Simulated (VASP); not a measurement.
## Mesh, vacuum, cutoff and functional for a single sheet of WS2

Wanted: the error that each setting leaves in the work function or ionisation potential of a single sheet of WS2.

Calculated with VASP 6.6.1; PBE, no spin polarisation; plane waves and PAW (S, W), in the first sound run; inputs show where later runs differ.

Most raw output is cut from this account.

## (1) The structure

The cell holds 3 atoms: 2 S and 1 W. Its edges and angles: a = 3.180 Å, b = 3.180 Å, c = 18.125 Å, α = 90.0°, β = 90.0°, γ = 120.0°. It derives from WS2 (Tungstenite). 1 sheet cut from a layered arrangement of the crystal. Vacuum lies along c.

As a file:

```xyz
3
Lattice="3.1800 0.0000 0.0000 -1.5900 2.7540 0.0000 0.0000 0.0000 18.1250" Properties=species:S:1:pos:R:3
S     1.5900    0.9180   10.6250
S     1.5900    0.9180    7.5000
W     0.0000    1.8360    9.0625
```

## (2) The base run

The base run sets the number that all others are held against.

INCAR reads:

```
SYSTEM = WS2
PREC = Normal
ENCUT = 350
EDIFF = 1E-06
NELM = 120
ISMEAR = 0
SIGMA = 0.05
LREAL = .FALSE.
ALGO = Normal
GGA = PE
NBANDS = 15
LASPH = .TRUE.
LORBIT = 11
LWAVE = .FALSE.
LCHARG = .FALSE.
KPAR = 4
IDIPOL = 3
LDIPOL = .TRUE.
DIPOL = 0.5 0.5 0.5
LVHAR = .TRUE.
LVACPOTAV = .TRUE.
NEDOS = 1500
```

POSCAR reads:

```
WS2
1.0
    3.1800000000      0.0000000000      0.0000000000
   -1.5900000000      2.7539607840      0.0000000000
    0.0000000000      0.0000000000     18.1250000000
S W
2 1
Direct
    0.6666666670      0.3333333330      0.5862068970
    0.6666666670      0.3333333330      0.4137931030
    0.3333333330      0.6666666670      0.5000000000
```

KPOINTS reads:

```
Automatic mesh
0
Gamma
9 9 1
0 0 0
```

The projector-augmented-wave data sets are S and W (PBE family, release 64).

The run is started by

```bash
mpirun -np 4 vasp_std
```

Wall time 4.4 s (4 MPI ranks of Intel Xeon 6975P-C (Granite Rapids), shared host); peak memory 0.58 GiB.

This run has no spin polarisation, so a moment on W, if there is one, isn't seen. The gap is read on the k-mesh alone, so it is an upper bound where the band edges lie off the mesh. The data set W keeps the semicore shell frozen, which is cheaper and a little less accurate.

This step gave:

```
electronic cycles                                 : 22
electrons                                         : 18
free energy (TOTEN)                               : -23.72 eV
Fermi energy                                      : -1.649 eV
labelled metallic, from the levels on this mesh   : no
dipole moment                                     : 0, 0, 0 e·Å
vacuum levels                                     : 3.837, 3.837 eV
ionisation potentials of the upper and lower face : 5.703, 5.703 eV
electron affinities of the upper and lower face   : 3.896, 3.896 eV
highest filled level below the vacuum             : 5.703 eV
gap on the k-mesh                                 : 1.807 eV
least direct gap on the k-mesh                    : 1.807 eV
```

Zero at the Fermi level. Planar average of the electrostatic potential against height:

| height (Å) | planar average of the electrostatic potential (eV) |
| --- | --- |
| 0.0 | 5.49 |
| 0.5 | 5.49 |
| 1.0 | 5.49 |
| 1.5 | 5.49 |
| 2.0 | 5.49 |
| 2.5 | 5.49 |
| 3.0 | 5.49 |
| 3.5 | 5.49 |
| 4.0 | 5.49 |
| 4.5 | 5.48 |
| 5.0 | 5.47 |
| 5.5 | 5.39 |
| 6.0 | 5.03 |
| 6.5 | 3.30 |
| 7.0 | -5.44 |
| 7.5 | -14.4 |
| 8.0 | -8.86 |
| 8.5 | -6.97 |
| 9.0 | -9.77 |
| 9.5 | -7.90 |
| 10.0 | -7.05 |
| 10.5 | -14.1 |
| 11.0 | -8.81 |
| 11.5 | 2.31 |
| 12.0 | 4.82 |
| 12.5 | 5.35 |
| 13.0 | 5.46 |
| 13.5 | 5.48 |
| 14.0 | 5.49 |
| 14.5 | 5.49 |
| 15.0 | 5.49 |
| 15.5 | 5.49 |
| 16.0 | 5.49 |
| 16.5 | 5.49 |
| 17.0 | 5.49 |
| 17.5 | 5.49 |
| 18.0 | 5.49 |

Density of states in the PAW spheres, an atom over height of the layer and energy from the Fermi level.

Ten even steps from '_' (0.00 states/eV) to '@' (1.31 states/eV), each cell a mean:
```
______
______
__==__
..%%..
..@@..
==--==
==--==
**%%**
::++::
..--..
++@@++
::==::
--**--
==##==
::--::
..--..
--##--
..==..
__..__
______
______
______
```
Columns: height of the layer (Å) from 7.5 to 10.6; rows upwards: energy from the Fermi level (eV) from -7.9 to 0.5.

Force by atom:

| atom | x (eV/Å) | y (eV/Å) | z (eV/Å) | size |
| --- | --- | --- | --- | --- |
| S1 | 0.000 | 0.000 | 0.166 | 0.166 |
| S2 | 0.000 | 0.000 | -0.166 | 0.166 |
| W3 | 0.000 | 0.000 | 0.000 | 0.000 |

The highest filled level lies 5.70 eV below the vacuum at the upper face.

Only the dipole across the slab is computed (IDIPOL = 3); zeros along the plane are no results.

The map of layer states is cut here 0.5 eV above the Fermi level, so it leaves out the states above that.

## (3) Another mesh, mesh points along a 3, k-mesh 3×3×1

The mesh decides how well the Fermi level or the band edge is found.

Edit INCAR of step 2 so:

```diff
@@ -15,3 +15,3 @@
 LCHARG = .FALSE.
-KPAR = 4
+NCORE = 4
 IDIPOL = 3
@@ -21,2 +21 @@
 LVACPOTAV = .TRUE.
-NEDOS = 1500
```

POSCAR is that of step 2.

KPOINTS reads:

```
Automatic mesh
0
Gamma
3 3 1
0 0 0
```

The run is started by

```bash
mpirun -np 4 vasp_std
```

It took 2.8 s on 4 MPI ranks; peak memory 0.41 GiB.

A gap read on the k-mesh alone can miss the band edges.

Numbers from this step:

| Property | Result |
| --- | --- |
| electronic cycles | 23 |
| free energy (TOTEN) | -23.70 eV |
| Fermi energy | -1.514 eV |
| vacuum levels | 3.844, 3.844 eV |
| ionisation potentials of the upper and lower face | 5.651, 5.651 eV |
| electron affinities of the upper and lower face | 3.872, 3.872 eV |
| highest filled level below the vacuum | 5.651 eV |
| gap on the k-mesh | 1.780 eV |
| least direct gap on the k-mesh | 1.780 eV |

Against the base run its depth below the vacuum changes by -0.05 eV and the energy by +6.4 meV an atom.

## (4) Another mesh, mesh points along a 6, k-mesh 6×6×1

Edit INCAR of step 3 so:

```diff
@@ -15,3 +15,3 @@
 LCHARG = .FALSE.
-NCORE = 4
+KPAR = 4
 IDIPOL = 3
```

POSCAR is that of step 3.

KPOINTS reads:

```
Automatic mesh
0
Gamma
6 6 1
0 0 0
```

The run is started by

```bash
mpirun -np 4 vasp_std
```

Run time: 3.8 s. Hardware: 4 MPI ranks; peak memory 0.57 GiB; 12 s of CPU time.

Against the base run its depth below the vacuum changes by -0.00 eV and the energy by +0.9 meV an atom.

## (5) Another mesh, mesh points along a 12, k-mesh 12×12×1

INCAR is that of step 4.

POSCAR is that of step 4.

KPOINTS reads:

```
Automatic mesh
0
Gamma
12 12 1
0 0 0
```

The run is started by

```bash
mpirun -np 4 vasp_std
```

Run time: 5.2 s. Hardware: 4 MPI ranks; peak memory 0.61 GiB.

Against the base run its depth below the vacuum changes by +0.00 eV and the energy by -0.0 meV an atom.

## (6) Comparing the runs

Times are for 4 MPI ranks of Intel Xeon 6975P-C (Granite Rapids), shared host. Results by setting:

| no. | mesh points along a | highest filled level below the vacuum (eV) | energy at zero smearing (eV) | time | memory (GiB) |
| --- | --- | --- | --- | --- | --- |
| 1 | 3 | 5.651 | -23.70 | 2.8 s | 0.41 |
| 2 | 6 | 5.700 | -23.71 | 3.8 s | 0.57 |
| 3 | 12 | 5.703 | -23.72 | 5.2 s | 0.61 |

## (7) Another vacuum, vacuum width 5

Too little vacuum lets the faces of neighbouring images overlap, and too much only costs plane waves.

INCAR is that of step 5.

POSCAR reads:

```
WS2
1.0
    3.1800000000      0.0000000000      0.0000000000
   -1.5900000000      2.7539607840      0.0000000000
    0.0000000000      0.0000000000      8.1250000162
S W
2 1
Direct
    0.6666666670      0.3333333330      0.6923076929
    0.6666666670      0.3333333330      0.3076923071
    0.3333333330      0.6666666670      0.5000000000
```

KPOINTS reads:

```
Automatic mesh
0
Gamma
9 9 1
0 0 0
```

The run is started by

```bash
mpirun -np 4 vasp_std
```

Elapsed: 2.8 s, on 4 MPI ranks; peak memory 0.53 GiB.

This step gave:

```yaml
electronic_cycles: 15
free_energy_toten: -23.68 eV
fermi_energy: 3.081 eV
gap_on_the_k_mesh: 1.812 eV
least_direct_gap_on_the_k_mesh: 1.812 eV
```

Force by atom:

| atom | x (eV/Å) | y (eV/Å) | z (eV/Å) | size |
| --- | --- | --- | --- | --- |
| S1 | 0.000 | 0.000 | 0.160 | 0.160 |
| S2 | 0.000 | 0.000 | -0.160 | 0.160 |
| W3 | 0.000 | 0.000 | 0.000 | 0.000 |

The program found no flat vacuum in this gap and printed no vacuum level, so no level below the vacuum can be given.

## (8) Another vacuum, vacuum width 8

INCAR is that of step 7.

POSCAR reads:

```
WS2
1.0
    3.1800000000      0.0000000000      0.0000000000
   -1.5900000000      2.7539607840      0.0000000000
    0.0000000000      0.0000000000     11.1250000162
S W
2 1
Direct
    0.6666666670      0.3333333330      0.6404494387
    0.6666666670      0.3333333330      0.3595505613
    0.3333333330      0.6666666670      0.5000000000
```

KPOINTS is that of step 7.

The run is started by

```bash
mpirun -np 4 vasp_std
```

It took 2.8 s on 4 MPI ranks; peak memory 0.52 GiB.

Against the base run its depth below the vacuum changes by -0.02 eV and the energy by -0.1 meV an atom.

## (9) Another vacuum, vacuum width 24

INCAR is that of step 8.

POSCAR reads:

```
WS2
1.0
    3.1800000000      0.0000000000      0.0000000000
   -1.5900000000      2.7539607840      0.0000000000
    0.0000000000      0.0000000000     27.1250000162
S W
2 1
Direct
    0.6666666670      0.3333333330      0.5576036869
    0.6666666670      0.3333333330      0.4423963131
    0.3333333330      0.6666666670      0.5000000000
```

KPOINTS is that of step 8.

The run is started by

```bash
mpirun -np 4 vasp_std
```

Elapsed: 5.8 s, on 4 MPI ranks; peak memory 0.7 GiB; 21 s of CPU time.

Against the base run its depth below the vacuum changes by +0.00 eV and the energy by +0.1 meV an atom.

## (10) Side by side

Times are for 4 MPI ranks of Intel Xeon 6975P-C (Granite Rapids), shared host. The series side by side:

| no. | vacuum width | electronic cycles | time | memory (GiB) |
| --- | --- | --- | --- | --- |
| 1 | 5 | 15 | 2.8 s | 0.53 |
| 2 | 8 | 17 | 2.8 s | 0.52 |
| 3 | 24 | 23 | 5.8 s | 0.7 |

## (11) A lower cutoff, ENCUT 210

A lower cutoff is cheaper, and the test is whether a potential difference survives it better than the total energy.

Edit INCAR of step 9 so:

```diff
@@ -2,3 +2,3 @@
 PREC = Normal
-ENCUT = 350
+ENCUT = 210
 EDIFF = 1E-06
```

POSCAR reads:

```
WS2
1.0
    3.1800000000      0.0000000000      0.0000000000
   -1.5900000000      2.7539607840      0.0000000000
    0.0000000000      0.0000000000     18.1250000000
S W
2 1
Direct
    0.6666666670      0.3333333330      0.5862068970
    0.6666666670      0.3333333330      0.4137931030
    0.3333333330      0.6666666670      0.5000000000
```

KPOINTS is that of step 9.

The run is started by

```bash
mpirun -np 4 vasp_std
```

The job ended after 2.6 s (4 MPI ranks; peak memory 0.49 GiB).

Numbers from this step:

| Property | Result |
| --- | --- |
| electronic cycles | 22 |
| free energy (TOTEN) | -23.63 eV |
| Fermi energy | -1.626 eV |
| vacuum levels | 3.818, 3.818 eV |
| ionisation potentials of the upper and lower face | 5.681, 5.681 eV |
| electron affinities of the upper and lower face | 3.874, 3.874 eV |
| highest filled level below the vacuum | 5.681 eV |
| gap on the k-mesh | 1.808 eV |
| least direct gap on the k-mesh | 1.808 eV |

Against the base run its depth below the vacuum changes by -0.02 eV and the energy by +29.5 meV an atom.

## (12) A lower cutoff, ENCUT 280

Edit INCAR of step 11 so:

```diff
@@ -2,3 +2,3 @@
 PREC = Normal
-ENCUT = 210
+ENCUT = 280
 EDIFF = 1E-06
```

POSCAR is that of step 11.

KPOINTS is that of step 11.

The run is started by

```bash
mpirun -np 4 vasp_std
```

Run time: 4.2 s. Hardware: 4 MPI ranks; peak memory 0.51 GiB; 14 s of CPU time.

This step gave:

| Property | Result |
| --- | --- |
| electronic cycles | 21 |
| free energy (TOTEN) | -23.69 eV |
| Fermi energy | -1.633 eV |
| vacuum levels | 3.838, 3.838 eV |
| ionisation potentials of the upper and lower face | 5.703, 5.703 eV |
| electron affinities of the upper and lower face | 3.897, 3.897 eV |
| highest filled level below the vacuum | 5.703 eV |
| gap on the k-mesh | 1.806 eV |
| least direct gap on the k-mesh | 1.806 eV |

Against the base run its depth below the vacuum changes by +0.00 eV and the energy by +9.0 meV an atom.

## (13) Another smearing width, SIGMA 0.02

The width trades sharpness at the Fermi level against the mesh needed.

Edit INCAR of step 12 so:

```diff
@@ -2,3 +2,3 @@
 PREC = Normal
-ENCUT = 280
+ENCUT = 350
 EDIFF = 1E-06
@@ -6,3 +6,3 @@
 ISMEAR = 0
-SIGMA = 0.05
+SIGMA = 0.02
 LREAL = .FALSE.
```

POSCAR is that of step 12.

KPOINTS is that of step 12.

The run is started by

```bash
mpirun -np 4 vasp_std
```

The job ended after 4.4 s (4 MPI ranks; peak memory 0.61 GiB).

Numbers from this step:

- electronic cycles: 22
- free energy (TOTEN): -23.72 eV
- Fermi energy: -1.717 eV
- vacuum levels: 3.837, 3.837 eV
- electron affinities of the upper and lower face: 3.896, 3.896 eV
- gap on the k-mesh: 1.807 eV
- least direct gap on the k-mesh: 1.807 eV

Against the base run its depth below the vacuum changes by +0.00 eV and the energy by +0.0 meV an atom.

## (14) Another smearing width, SIGMA 0.4

Edit INCAR of step 13 so:

```diff
@@ -6,3 +6,3 @@
 ISMEAR = 0
-SIGMA = 0.02
+SIGMA = 0.4
 LREAL = .FALSE.
```

POSCAR is that of step 13.

KPOINTS is that of step 13.

The run is started by

```bash
mpirun -np 4 vasp_std
```

Wall time 4.6 s (4 MPI ranks); peak memory 0.6 GiB; 16 s of CPU time.

Numbers from this step:

```
Fermi energy : -0.943 eV
```

Against the base run its depth below the vacuum changes by +0.00 eV and the energy by +0.0 meV an atom.

## (15) Another level, functional LDA, disp none

This step: LDA, no spin polarisation; plane waves and PAW (S, W) (VASP 6.6.1).

Beside the numerical settings stands the choice of exchange and correlation.

Edit INCAR of step 14 so:

```diff
@@ -6,6 +6,6 @@
 ISMEAR = 0
-SIGMA = 0.4
+SIGMA = 0.05
 LREAL = .FALSE.
 ALGO = Normal
-GGA = PE
+GGA = CA
 NBANDS = 15
```

POSCAR is that of step 14.

KPOINTS is that of step 14.

The run is started by

```bash
mpirun -np 4 vasp_std
```

It took 3.2 s on 4 MPI ranks; peak memory 0.55 GiB.

The PAW data sets were made with PBE, though LDA sets exist; this is a small mismatch.

This step gave:

| Item | Value |
| --- | --- |
| free energy (TOTEN) | -26.24 eV |
| Fermi energy | -1.843 eV |
| vacuum levels | 3.85, 3.85 eV |
| ionisation potentials of the upper and lower face | 5.976, 5.976 eV |
| electron affinities of the upper and lower face | 4.167, 4.167 eV |
| highest filled level below the vacuum | 5.976 eV |
| gap on the k-mesh | 1.809 eV |
| least direct gap on the k-mesh | 1.809 eV |

Force by atom:

| atom | x (eV/Å) | y (eV/Å) | z (eV/Å) | size |
| --- | --- | --- | --- | --- |
| S1 | 0.000 | 0.000 | -0.345 | 0.345 |
| S2 | 0.000 | 0.000 | 0.345 | 0.345 |
| W3 | 0.000 | 0.000 | 0.000 | 0.000 |

Against the base run its depth below the vacuum changes by +0.27 eV.

## (16) Another level, functional PBEsol, disp none

This step: PBEsol, no spin polarisation; plane waves and PAW (S, W) (VASP 6.6.1).

Edit INCAR of step 15 so:

```diff
@@ -9,3 +9,3 @@
 ALGO = Normal
-GGA = CA
+GGA = PS
 NBANDS = 15
```

POSCAR is that of step 15.

KPOINTS is that of step 15.

The run is started by

```bash
mpirun -np 4 vasp_std
```

Elapsed: 4.2 s, on 4 MPI ranks; peak memory 0.61 GiB.

The PAW data sets were made with PBE, which is usual practice but a small mismatch for other functionals.

Against the base run its depth below the vacuum changes by +0.05 eV.

(Continued in part 2 of 2.)

[Lines on the potential files, build, host, timing and source positions are cut from VASP's logs without a mark.]

[Logs are printed without paths, hosts, clocks, repeated set-up lines and the standing remarks that a program may print on its own settings, such as how far it seeks lower states.]

[Hosts, paths, dates, database ids (printed as entryN), source tags and the programs' standing remarks are cut or masked in the printed files.]

[In band tables of VASP the shares of atoms and orbitals are scaled to a sum of 1 inside the atoms' spheres.]

[Runs that stopped without an error message from VASP are left out.]
